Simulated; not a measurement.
Computed with DFT PBE, scalar-relativistic, plane waves, PAW. All cells share a 420 eV cutoff and Γ-centred k meshes spaced at most about 0.3 Å⁻¹ (about 0.25 or finer for metals, 2π included). No spin polarisation.

Each guess is relaxed in cell and atoms at zero pressure, on a coarse mesh first where it starts far from rest and then on a converged one. The steps can't lower the symmetry of the start, but it can rise. Energies are static (0 K, no zero-point motion).

Two unrelaxed guesses for CaGe₂N₃:

A.

```yaml
crystal:
  lattice:
    - [3.86918, 0.00000, 0.00000]
    - [-1.93459, 3.35081, 0.00000]
    - [0.00000, 0.00000, 5.40225]
  atoms:
    - { symbol: Ca, position: [0.00000, 0.00000, 0.50000] }
    - { symbol: Ge, position: [0.33333, 0.66667, 0.50000] }
    - { symbol: Ge, position: [0.66667, 0.33333, 0.50000] }
    - { symbol: N, position: [0.00000, 0.00000, 0.00000] }
    - { symbol: N, position: [0.33333, 0.66667, 0.00000] }
    - { symbol: N, position: [0.66667, 0.33333, 0.00000] }
```

B.

```yaml
crystal:
  lattice:
    - [5.61735, 0.00000, 0.00000]
    - [-2.80868, 4.86477, 0.00000]
    - [0.00000, 0.00000, 3.19390]
  atoms:
    - { symbol: Ca, position: [0.00000, 0.00000, 0.00000] }
    - { symbol: Ge, position: [0.33333, 0.66667, 0.00000] }
    - { symbol: Ge, position: [0.66667, 0.33333, 0.00000] }
    - { symbol: N, position: [0.50000, 0.00000, 0.50000] }
    - { symbol: N, position: [0.50000, 0.50000, 0.50000] }
    - { symbol: N, position: [0.00000, 0.50000, 0.50000] }
```

Problem. Which guess leads to the lower structure, and by how much?

Solution. B ends lower, by 0.78 eV/atom. A: P6/mmm at 11.7 Å³/atom → P6/mmm at 48.7 Å³/atom; B: P6/mmm at 14.5 Å³/atom → P6/mmm at 12.1 Å³/atom. The shortest distance is 1.87 Å (Ca–N and Ge–N) in the end of A and 2.11 Å (Ge–N) in the end of B. End of A. Conventional cell: a = 9.497 Å, c = 3.741 Å. Ca has 2 N at 1.87 Å; Ge has 2 N at 1.87 Å; around N on a site of symmetry 6/mmm lie 2 Ca at 1.87 Å; 1 more site not described. End of B. Conventional cell: a = 5.478 Å, c = 2.787 Å. Around Ca lie 2 Ca at 2.79 Å, 12 N at 3.07 Å and 6 Ge at 3.16 Å; Ge is surrounded by 6 N at 2.11 Å, 2 Ge at 2.79 Å, 3 Ca at 3.16 Å and 3 Ge at 3.16 Å; N has 4 Ge at 2.11 Å, 6 N at 2.74–2.79 Å and 4 Ca at 3.07 Å.

Ends held by symmetry can be saddle points. Neither end is the lowest form computed: that has space group P-3m1 (No. 164) and lies 0.55 eV/atom below the better end. Even the lowest of the cells shown lies +0.55 eV/atom against the elements. Weakly bound directions are ill-defined at this level, which has no dispersion term (P6/mmm at 48.7 Å³/atom), and this can change margins and order among such cells. In P6/mmm at 12.1 Å³/atom, P6/mmm at 48.7 Å³/atom an odd number of electrons in the primitive cell allows no gap without spin; a larger cell or a magnetic state could open one. A magnetic state wasn't ruled out in cells without spin, among them P6/mmm at 12.1 Å³/atom, P6/mmm at 48.7 Å³/atom. Some structure types and database cells were kept out of the candidates from the start, so a known form may be missing.
